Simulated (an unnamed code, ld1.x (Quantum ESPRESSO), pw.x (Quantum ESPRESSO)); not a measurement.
**What a changed setting does to a pw.x run (fcc Pt)**

Potential: norm-conserving Troullier–Martins (Kleinman–Bylander form), ld1.x (Quantum ESPRESSO) 7.5, PBE; core [Xe] 4f14, reference 5d9 6s1 6p0; waves: 6p (bound, empty): rc 3.65 bohr; 5d (bound): rc 2.00 bohr; 5f channel at 0.05 Ry: rc 3.95 bohr; 6s (bound): rc 2.20 bohr; local part: the s channel; core correction: Bessel-smoothed model core inside 1.45 bohr.

The reference run (k-mesh 14³, cutoffs 60/240 Ry, Fermi–Dirac 0.01 Ry, mixing_beta 0.4, conv_thr 1e-9, no spin) gives 2.53 GPa at 15.640 Å³/atom, where all-electron LAPW gives 0.53 GPa. This run, with its own iteration cap, changes electron_maxstep to 2, a wrong or extreme entry chosen on purpose.

```
&control
  calculation='scf', prefix='x', pseudo_dir='./', outdir='./tmp', tstress=.true., disk_io='none'
/
&system
  ibrav=0, nat=1, ntyp=1, ecutwfc=60, ecutrho=240, nbnd=12,
  occupations='smearing', smearing='fd', degauss=0.01
/
&electrons
  conv_thr=1e-09, mixing_beta=0.4, electron_maxstep=2
/
ATOMIC_SPECIES
Pt 1.0 Pt.UPF
CELL_PARAMETERS angstrom
  0.00000000 1.98488607 1.98488607
  1.98488607 0.00000000 1.98488607
  1.98488607 1.98488607 0.00000000
ATOMIC_POSITIONS crystal
Pt 0.0000 0.0000 0.0000
K_POINTS automatic
14 14 14 0 0 0
```

```bash
pw.x < Pt.scf.in > Pt.scf.out
```

Task: How does the run end?

Result: It does not reach self-consistency within its iteration cap.

```
Message from routine setup:
     using ibrav=0 with symmetry is DISCOURAGED, use correct ibrav instead
     lattice parameter (alat)  =       5.3046  a.u.
     unit-cell volume          =     105.5440 (a.u.)^3
     number of electrons       =        10.00
     number of Kohn-Sham states=           12
     kinetic-energy cutoff     =      60.0000  Ry
     charge density cutoff     =     240.0000  Ry
     scf convergence threshold =      1.0E-09
     Exchange-correlation= PBE
     number of k points=   104  Fermi-Dirac smearing, width (Ry)=  0.0100
     iteration #  1     ecut=    60.00 Ry     beta= 0.40
     total energy              =     -79.61670154 Ry
     estimated scf accuracy    <       0.08335733 Ry
     iteration #  2     ecut=    60.00 Ry     beta= 0.40
     total energy              =     -79.62697904 Ry
     estimated scf accuracy    <       0.00262649 Ry
     convergence NOT achieved after   2 iterations: stopping
     Message from routine punch:
     Nothing written, as per user request (disk_io='none')
```

The run took about 6.2 s on one core of a shared host (Neoverse-V1, 32 threads, 247 GiB, load 20).
